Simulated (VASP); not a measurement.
The system is InGaO.

```xyz
3
Lattice="1.5942 0.9204 6.1630 -1.5942 0.9204 6.1630 0.0000 -1.8409 6.1630" Properties=species:S:1:pos:R:3 pbc="T T T"
In    0.0000    0.0000   14.3627
Ga    0.0000    0.0000    4.9027
O     0.0000    0.0000   18.0857
```

The cell was built by a generator and needn't be a form met in nature.

| Property | Result |
| --- | --- |
| Program | VASP 6.6.1 |
| Task | relaxation of cell and atoms |
| Functional | PBE |
| Potentials or basis | VASP PAW PBE potentials, release 64 (In_d, Ga_d, O) |
| Cutoff | 520 eV |
| k mesh | 12 × 12 × 12 |
| Occupations | gaussian, width 0.1 eV |
| Spin | no spin polarisation |

At the start: pressure -0.4 GPa; volume 18.09 Å³/atom.

How do energy, volume and symmetry change on relaxing?

Over 17 steps the energy falls by 31.3 meV/atom and the volume is 18.98 Å³/atom (+4.9 %); space group R3m (No. 160, to 0.05 Å).

Step by step:
| step | energy change (eV) | largest force (eV/Å) | pressure (GPa) | volume (Å³) |
| --- | --- | --- | --- | --- |
| 1 | 0.0000 | 0.4123 | -0.44 | 54.26 |
| 2 | -0.0163 | 0.3598 | -0.25 | 53.87 |
| 3 | -0.0348 | 0.3260 | 0.59 | 52.94 |
| 4 | -0.0503 | 0.2891 | 0.42 | 53.39 |
| 5 | -0.0803 | 0.1213 | 0.06 | 54.75 |
| 6 | -0.0532 | 0.3825 | 0.69 | 57.54 |
| 7 | -0.0850 | 0.0107 | 0.12 | 55.50 |
| 8 | -0.0926 | 0.0507 | 0.19 | 56.30 |
| 9 | -0.0935 | 0.0858 | 0.29 | 56.73 |
| 10 | -0.0901 | 0.2023 | -1.05 | 57.94 |
| 11 | -0.0939 | 0.0237 | -0.03 | 57.03 |
| 12 | -0.0939 | 0.0214 | -0.11 | 57.04 |
| 13 | -0.0939 | 0.0249 | -0.04 | 57.03 |
| 14 | -0.0940 | 0.0104 | -0.02 | 56.96 |
| 15 | -0.0940 | 0.0105 | -0.04 | 56.96 |
| 16 | -0.0940 | 0.0149 | 0.12 | 56.86 |
| 17 | -0.0940 | 0.0048 | 0.03 | 56.94 |

Final structure:
```yaml
crystal:
  lattice:
    - [1.57715, 0.91057, 6.60833]
    - [-1.57715, 0.91057, 6.60833]
    - [0.00000, -1.82114, 6.60833]
  atoms:
    - { symbol: In, position: [0.79275, 0.79275, 0.79275] }
    - { symbol: Ga, position: [0.26043, 0.26043, 0.26043] }
    - { symbol: O, position: [0.96701, 0.96701, 0.96701] }
```

The PBE cell relaxation behind this (3 atoms in its input) took 13 min on 4 MPI ranks of Intel Xeon 6975P-C (Granite Rapids). Launch command: `mpirun -np 4 vasp_std > vasp.out`. The host was shared with other jobs.
